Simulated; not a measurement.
# K₂Sb₄S₇ — XPS core lines

Cell: a structure deposited in the COD, ions relaxed with PBE at fixed cell; a hole's nearest image is 6.4 Å away.

Space group C2/c (No. 15); a = 10.1300, b = 7.9500, c = 17.6300 Å, β = 95.10°.

| site | Wyckoff | site symmetry | x | y | z |
| --- | --- | --- | --- | --- | --- |
| K1 | 8f | 1 | 0.6641 | 0.1187 | 0.2051 |
| Sb5 | 8f | 1 | 0.5064 | 0.6258 | 0.1181 |
| Sb9 | 8f | 1 | 0.6713 | 0.0293 | 0.4687 |
| S13 | 8f | 1 | 0.3839 | 0.8768 | 0.1562 |
| S17 | 4e | 2 | 0.5000 | 0.4913 | 0.2500 |
| S19 | 8f | 1 | 0.5265 | 0.2078 | 0.0389 |
| S23 | 8f | 1 | 0.7274 | 0.7553 | 0.1277 |

One atom of each set is listed; the run and its k-mesh use a cell of 26 atoms with edges of 6.44, 6.44, 17.63 Å.

Method: Kohn–Sham DFT, PBE, plane waves and PAW, scalar-relativistic, 420 eV cutoff, Γ-centred 3×3×1 k-points, fixed occupations.

Each value is a total-energy difference between the cell with one core hole and the ground state (ΔSCF), the electron removed. The cell with the hole is spin-polarised, as the shell with the hole is left with one unpaired spin. These are bare differences without image correction or alignment, so only shifts between sites of one element carry meaning.

Ground-state potentials at the S nuclei, against atom 17:

```json
{"atom": "19", "first shell": "2 Sb at 2.45–2.75 Å; also 1 Sb at 3.06 Å, 1 K at 3.21 Å", "ΔV (V)": "0.15"}
{"atom": "13", "first shell": "2 Sb at 2.47–2.53 Å, angle 103°; also 2 K at 3.18–3.20 Å", "ΔV (V)": "0.31"}
{"atom": "23", "first shell": "2 Sb at 2.46–2.73 Å, angle 94°; also 2 K at 3.24–3.28 Å, 1 Sb at 3.29 Å", "ΔV (V)": "0.08"}
{"atom": "17", "first shell": "2 Sb at 2.57 Å, angle 131°", "ΔV (V)": "0.00"}
```

Task: The potential gives the initial-state shift. What are the full S 2p shifts against atom 17, with the screening of the hole?

Result: atom 23: 0.18 eV (final-state part 0.10 eV); atom 19: 0.29 eV (final-state part 0.14 eV); atom 13: 0.53 eV (final-state part 0.22 eV).

Shifts between sites are good to a few tenths of an eV; absolute PBE values can be off by an eV or more, and the 3d and 4f lines of heavy atoms by several eV. Multiplets, satellites and widths aren't calculated.

Cost: the run behind this (26 atoms in its input) took 5 min (wall time) on 4 threads of Arm Neoverse V2. Command: `dft run input.yaml --threads 4 --pin off --max-ram 8192MiB --backend cpu --events-out ev --progress --plain --runs-dir out`. The host was shared with other jobs. The program was a development build.
